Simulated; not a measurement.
An input:

```yaml
crystal:
  lattice:
    - [-1.7540139848, 1.7540139848, 1.7540139848]
    - [1.7540139848, -1.7540139848, 1.7540139848]
    - [1.7540139848, 1.7540139848, -1.7540139848]
  atoms:
    - { symbol: Cd, position: [0.0, 0.0, 0.0] }
hamiltonian:
  xc: r2scan
  pseudopotentials:
    kind: paw
    paw:
      Cd: "pseudopotentials/Cd.paw"
basis:
  ecutwfc: 500
  fft_grid_basis: typed
kpoints:
  mp_grid: { grid: [13, 13, 13], shift: [0, 0, 0] }
magnetization:
  spin_polarized: false
scf:
  occupations: { method: fermi_dirac, width: 0.1 }
relax:
  max_steps: 60
  f_tol: 0.01
  cell: {}
```

Terminal output

```
Engine: dft, x86_64-unknown-linux-gnu
Pseudopotentials: kind: paw
Pseudopotential: Cd, paw, valence charge 20, recommended cutoff 500 eV (meta_gga) 
Functional definition: r2SCAN
  parameter k0 = 0.174
  parameter k1 = 0.065
  parameter a1 = 4.9479
  exchange = r2scan_x(k0 = k0, k1 = k1, a1 = a1)
  correlation = r2scan_c
Crystal: 1 atoms, lattice volume = 21.585 Å³
Basis set: ecut = 500 eV, 555 PW (Γ), exchange–correlation on 96×96×96 points (64 copies of the dense FFT grid, shifted against one another)
Bands: 14, of which v1, the nominal top of the filled ones, is band 10 counted from 1 (9 counted from 0)
Symmetry: 48 space group operations
Space group: Im-3m (ITA 229), of the structure as read, at distance tolerance 2.8e-5 Å
k-points: 84 of 2197
Non-local potential: Cd, projectors of the file, l = 0: 3, l = 1: 2, l = 2: 2, l = 3: 1
PAW form: soft (Blöchl's): semilocal exchange-correlation on the pseudo side does not see the compensation charge
PAW frozen core: Cd, regenerated for the run's functional (the file was generated under x = pbe(κ = 0.804, μ = 0.2195149727645171), c = pbe(β = 0.06672455060314922))
PAW one-centre angular grid: Cd, 590 points (default); XC on 160 Gauss nodes
Initial density: superposition of atomic densities (neutral atoms: chi_scale 0, normalization atom), corrected by the library's trained network
Initial wavefunctions: pseudopotential atomic-orbital guess
Functional: x = r2scan, c = r2scan; τ floored in thin density (d = 2e-4 eV/Å³)
SCF iter   1: F=—  HF=-8268.098596 eV  |F-HF|=—  |Δ(HF+E_count)|=         —  Δρ=6.38e-3  dr2=5.16e-3  dr2_τ=5.58e-3  ethr=1.77e-3  ⟨swp⟩=4.9  Hψ=5917  notcnv=0
SCF iter   2: F=—  HF=-8268.099347 eV  |F-HF|=—  |Δ(HF+E_count)|=   7.51e-4  Δρ=3.75e-3  dr2=1.67e-3  dr2_τ=2.55e-4  ethr=2.58e-5  ⟨swp⟩=1.7  Hψ=1941  notcnv=0
SCF iter   3: F=—  HF=-8268.099102 eV  |F-HF|=—  |Δ(HF+E_count)|=   2.45e-4  Δρ=4.37e-4  dr2=1.91e-5  dr2_τ=1.79e-6  ethr=8.35e-6  ⟨swp⟩=2.6  Hψ=1854  notcnv=0
SCF iter   4: F=—  HF=-8268.099127 eV  |F-HF|=—  |Δ(HF+E_count)|=   2.42e-5  Δρ=8.24e-5  dr2=8.94e-7  dr2_τ=1.41e-7  ethr=9.57e-8  ⟨swp⟩=2.1  Hψ=1844  notcnv=0
iter 5 did not close the SCF: its close was put off for the readings that it lacked (scf_convergence_deferred on its scf_iter line)
SCF iter   5: F=-8268.099128 eV  HF=-8268.099128 eV  |F-HF|=1.21e-7  |Δ(HF+E_count)|=   1.03e-6  Δρ=2.00e-5  dr2=3.89e-8  dr2_τ=5.64e-9  ethr=4.47e-9  ⟨swp⟩=2.3  Hψ=1742  notcnv=0
SCF iter   6: F=-8268.099128 eV  HF=-8268.099128 eV  |F-HF|=4.16e-9  |Δ(HF+E_count)|=   1.46e-7  Δρ=5.42e-6  dr2=4.57e-9  dr2_τ=2.39e-10  ethr=1.94e-10  ⟨swp⟩=2.0  Hψ=3786  notcnv=0
...
relax step   3: F+E_penalty+E_count = -8268.10085903 eV  Δ(F+E_penalty+E_count) = -3.670e-5 eV  max|allowed force component| = 0.000e0 eV/Å  Δτ_max = 0.0000 Å  P = -0.005 GPa  Ω = 22.118 Å³  energy of the carried Pulay correction = -3.513e-4 eV  (4 SCF iters, dr2 threshold 2.08e-8 eV, accepted)
Initial wavefunctions: pseudopotential atomic-orbital guess (no wavefunctions were taken with the density)
iter 1 solved again at ethr=1.62e-9 eV; its pass at ethr=3.10e-3 eV (dr2=3.23e-7 eV) is discarded
SCF iter   1: F=—  HF=-8268.101245 eV  |F-HF|=—  |Δ(HF+E_count)|=         —  Δρ=7.37e-5  dr2=1.65e-7  dr2_τ=1.81e-6  ethr=1.62e-9  ⟨swp⟩=3.3  Hψ=9392  notcnv=0
SCF iter   2: F=—  HF=-8268.101245 eV  |F-HF|=—  |Δ(HF+E_count)|=   6.27e-7  Δρ=3.87e-5  dr2=4.49e-8  dr2_τ=3.88e-8  ethr=8.26e-10  ⟨swp⟩=2.2  Hψ=1752  notcnv=0
SCF iter   3: F=—  HF=-8268.101245 eV  |F-HF|=—  |Δ(HF+E_count)|=   1.53e-7  Δρ=5.81e-6  dr2=2.64e-9  dr2_τ=1.29e-9  ethr=2.25e-10  ⟨swp⟩=2.6  Hψ=1857  notcnv=0
SCF iter   4: F=—  HF=-8268.101245 eV  |F-HF|=—  |Δ(HF+E_count)|=   5.40e-9  Δρ=1.54e-6  dr2=4.98e-10  dr2_τ=1.25e-11  ethr=1.32e-11  ⟨swp⟩=2.0  Hψ=1691  notcnv=0
SCF iter   5: F=—  HF=-8268.101245 eV  |F-HF|=—  |Δ(HF+E_count)|=   1.08e-9  Δρ=4.72e-7  dr2=2.79e-11  dr2_τ=2.22e-12  ethr=2.49e-12  ⟨swp⟩=2.0  Hψ=1693  notcnv=0
SCF iter   6: F=-8268.101245 eV  HF=-8268.101245 eV  |F-HF|=3.64e-12  |Δ(HF+E_count)|=  1.06e-10  Δρ=5.24e-8  dr2=3.22e-13  dr2_τ=4.59e-14  ethr=1.00e-12  ⟨swp⟩=5.3  Hψ=4534  notcnv=0
SCF 4 converged in 6 iterations: F = -8268.101245 eV  dr2 = 3.22e-13
relax step   4: F+E_penalty+E_count = -8268.10124550 eV  Δ(F+E_penalty+E_count) = -3.865e-4 eV  max|allowed force component| = 0.000e0 eV/Å  Δτ_max = 0.0000 Å  P = +0.007 GPa  Ω = 22.118 Å³  stress off target by 6.54e-3 GPa  SCF on the basis re-selected at this cell (its energy is not comparable with the rows above)  (6 SCF iters)
basis re-selected at this cell: Δ(F+E_penalty+E_count) = -3.865e-4 eV, ΔP = +0.012 GPa vs the last step (what re-selecting the basis moved, of the pressure what is left beyond the Pulay correction that the steps carried, after the strain that the cell walked since its last selection, with what the two solves' SCF thresholds leave and, on support functions, any second-order correction that the steps lacked; it is no measure of the basis error at this ecutwfc). This SCF's stress stands 6.54e-3 GPa from its target on what of the cell is left free (relax.cell.stress_tol is 5.00e-2 GPa) and its largest allowed force component is 0.00e0 eV/Å (relax.f_tol is 1.00e-2 eV/Å): within both
SCF converged after 6 iterations
Free energy (F): -8268.101245 eV
Harris-Foulkes:  -8268.101245 eV  (|F-HF|=3.64e-12)
Internal energy: -8268.089713 eV  (E = F + TS)
E sigma→0 (E₀):  -8268.095479 eV
Entropy (-TS):   -0.011532 eV (-11.532 meV/atom)
Fermi energy:    14.313461 eV
--- Per-component energies (eV) ---
  E_band       = -426.025819
  E_kinetic    = 505.526089
  E_local      = -2962.013934  (includes V_loc(G=0)·N_el)
  E_nonlocal   = 32.889748
  E_hartree    = 1392.905428
  E_xc         = -168.747757
  E_vxc        = -246.890116  (∫ρ·V_xc dr)
  E_paw        = -4104.628987  (= ΣΔE_a)
  E_vpaw       = -558.974845  (= ΣTr[D̂ρ^β])
  E_aug_tail   = 0.000006  (compensation charges beyond the density's cutoff)
  E_vtau       = 17.626382  (kinetic-family band-sum trace: ∫τ·v_τ [+ j·A + Jᵃ·Aᵃ] dr)
  E_ewald      = -2963.455536
  E_core_change = -0.564771  (= ΣΔE_core)
  E_smearing   = -0.011532  (= −TS)
  E_closure    = -0.000000  (closes the sum)
  Σ components = -8268.101245   (vs F -8268.101245, Δ=0.00e0)
--- Forces (eV/Å), atoms counted from 1 ---
  atom   1  Cd    -0.00000000     0.00000000    -0.00000000
  max |Σ_I F_I| component: 2.59e-31 eV/Å
--- Stress (GPa, compression-positive) ---
        0.006540      -0.000000      -0.000000
        0.000000       0.006540      -0.000000
       -0.000000       0.000000       0.006540
  P = ⅓ Tr σ = 0.0065 GPa (0.065 kbar)
--- Relaxed structure (3 steps of the walk, 3 accepted, 1 SCFs on fresh bases) ---
  F+E_penalty+E_count = -8268.10124550 eV   max|allowed force component| = 0.000e0 eV/Å   (the final SCF, on the basis selected at the relaxed cell)
  cell:  # Å, volume = 22.1182 Å³
    - [-1.7683299396676588, 1.7683299396676588, 1.7683299396676588]
    - [1.7683299396676588, -1.7683299396676588, 1.7683299396676588]
    - [1.7683299396676588, 1.7683299396676588, -1.7683299396676588]
  atoms:
    - { symbol: Cd, position: [0.0, 0.0, 0.0] }
```

Launched by

```sh
dft run input.yaml --threads 1 --pin off --max-ram 3584MiB --backend cpu --events-out ev --progress --plain --runs-dir out
```

On 1 thread of Intel(R) Xeon(R) Platinum 8259CL CPU @ 2.50GHz (Skylake/Cascade Lake) (shared host) this took about 15 s of wall time and 15 s of CPU time.
